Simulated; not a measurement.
Nb2SiN2 polymorphs, one row open

These are results of an electronic-structure code, DFT PBE, scalar-relativistic, plane waves, PAW, not measurements. All cells share a 420 eV cutoff and Γ-centred k meshes spaced at most about 0.3 Å⁻¹ (about 0.25 or finer for metals, 2π included). No spin polarisation.

Temperature and zero-point effects are left out. Rows are sorted by volume; energies count from the lowest form computed. Coordination counts N atoms around Nb and Si (those within 1.25 times the shortest such distance or 1.15 times the sum of covalent radii, 1.27 where that leaves under three; the shortest distance is added where it exceeds 1.18 times the sum of covalent radii). The table shows 5 of 7 forms computed.

```
row    form    source  atoms           coordination  V (Å³/atom)  gap on mesh (eV)  ΔE (meV/atom)
  1  P4/mmm  invented      5  Nb 4, Si 8 from 3.0 Å         12.1                 0            391
  2    Cmmm  invented      5             Nb 4, Si 2         12.8                 0              ?
  3   P-3m1  invented      5  Nb 4, Si 6 from 3.1 Å         13.6                 0              0
  4    R-3m  invented      5             Nb 3, Si 2         13.8                 0            317
  5   P-3m1  invented      5  Nb 3, Si 6 from 3.5 Å         16.8                 0             82
```

The cell of row 2:

```xyz
5
Lattice="3.1163 -3.5892 0.0000 3.1163 3.5892 0.0000 0.0000 0.0000 2.8637" Properties=species:S:1:pos:R:3 pbc="T T T"
Nb    3.1163   -1.2734    1.4318
Nb    3.1163    1.2734    1.4318
Si    0.0000    0.0000    0.0000
N     4.2731    0.0000    0.0000
N     1.9594    0.0000    0.0000
```

Task: Estimate the missing energy, and say where the row ranks.

Result: 0.39 eV/atom, which puts it level, within the accuracy, with row 1, the highest in the table. The shortest distance is 1.96 Å (Si–N) in row 2 and 2.06 Å (Nb–N) in the lowest form (row 3).

An observed structure of this formula, if there is one, may be missing.

The k mesh leaves some 4 meV/atom of noise in the energy of each metallic cell. No dispersion correction is applied, so the spacing and binding between layers, chains or molecules are poorly described (P-3m1 at 16.8 Å³/atom), and this can change margins and order among such cells. Cells relaxed within their symmetry can be saddle points. Some structure types and database cells were kept out of the candidates from the start, so a known form may be missing.
